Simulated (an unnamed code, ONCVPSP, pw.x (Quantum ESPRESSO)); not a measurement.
# Pa (Z = 91): does the ONCV potential hold in the solid?

* Element: protactinium (Pa)
* Generator: ONCVPSP 4.0.1.1 (patched build)
* Type: optimised norm-conserving Vanderbilt (ONCV)
* Functional: PBE
* Relativity: scalar-relativistic
* Frozen core: [Xe] 4f14 5d10
* Valence charge: 13
* Reference configuration: 5f2 6s2 6p6 6d1 7s2
* Partial waves: 6s+7s: rc 2.58 bohr, ncon 4, nbas 7, qcut 4.9 1/bohr, 2 projectors; 6p: rc 2.52 bohr, ncon 4, nbas 7, qcut 4.5 1/bohr, 2 projectors, debl 2.1 Ha; 6d: rc 2.76 bohr, ncon 4, nbas 9, qcut 3 1/bohr, 1 projector; 5f: rc 1.92 bohr, ncon 4, nbas 8, qcut 8.4 1/bohr, 2 projectors, debl 2 Ha
* Local potential: polynomial inside 1.74 bohr (lpopt 5, dvloc0 0 Ha)
* Core correction: Teter function, fcfact 3.75, rcfact 1.45

Atomic tests: cutoffs needed: 29 Ha and 33 Ha (the cutoffs (Ha) at which the residual kinetic energy of the hardest occupied pseudo-wave falls to 1 and 0.1 mHa per electron); ghost test: no bound ghost flagged; GHOST(+) flagged for s at 34.3 eV, p at 109.3 eV; configuration tests: 1 of 4 tests not solved or not reliable.

Crystal test: fcc Pa in pw.x 7.5, no spin, 12³ k-points, Fermi–Dirac smearing 0.01 Ry, cutoffs 80/320 Ry. The reference is all-electron LAPW (unnamed code) with the same functional, mesh and smearing; V0 and B0 come from Birch–Murnaghan fits to the pressures at five volumes. Errors are pseudo minus all-electron; Δ is the rms difference of the E(V) curves that follow from these fits, minima aligned, over ±6 % about the mean V0. Mesh and smearing are coarse, so the numbers serve the comparison and aren't converged zero-temperature values; the lattice is a test structure that the element need not adopt.

```tsv
V (Å³/atom)	P all-electron (GPa)	P pseudo (GPa)
23.947	6.09	6.28
24.577	3.20	3.42
25.207	0.66	0.89
25.837	-1.58	-1.35
26.467	-3.55	-3.31
```

All-electron: a0 = 4.665 Å (V0 = 25.38 Å³/atom), B0 = 92.7 GPa.

Pseudopotential: mean pressure error (GPa): +0.22; a0 (Å): 4.669; a0 error (%): +0.08; B0 error (%): -1.4; Δ (meV/atom): 1.2. The generator flags a localised state at positive energy (s at 34 eV). Atomic configuration tests: 1 of 4 tests not solved or not reliable.

Q: At the middle volume, how do free energy and pressure move when the wave cutoff is lowered (ecutrho kept at four times it)?

A:

| cutoff (Ry) | shift of F (meV/atom) | shift of P (GPa) |
| --- | --- | --- |
| 36 | +2085.2 | -26.31 |
| 48 | +373.2 | -14.34 |
| 64 | +4.7 | -0.46 |

The run at the middle volume (72 k-points, 10 iterations) took about 59 s on one core of a shared host (Neoverse-N1, 64 threads, 124 GiB, load 54).
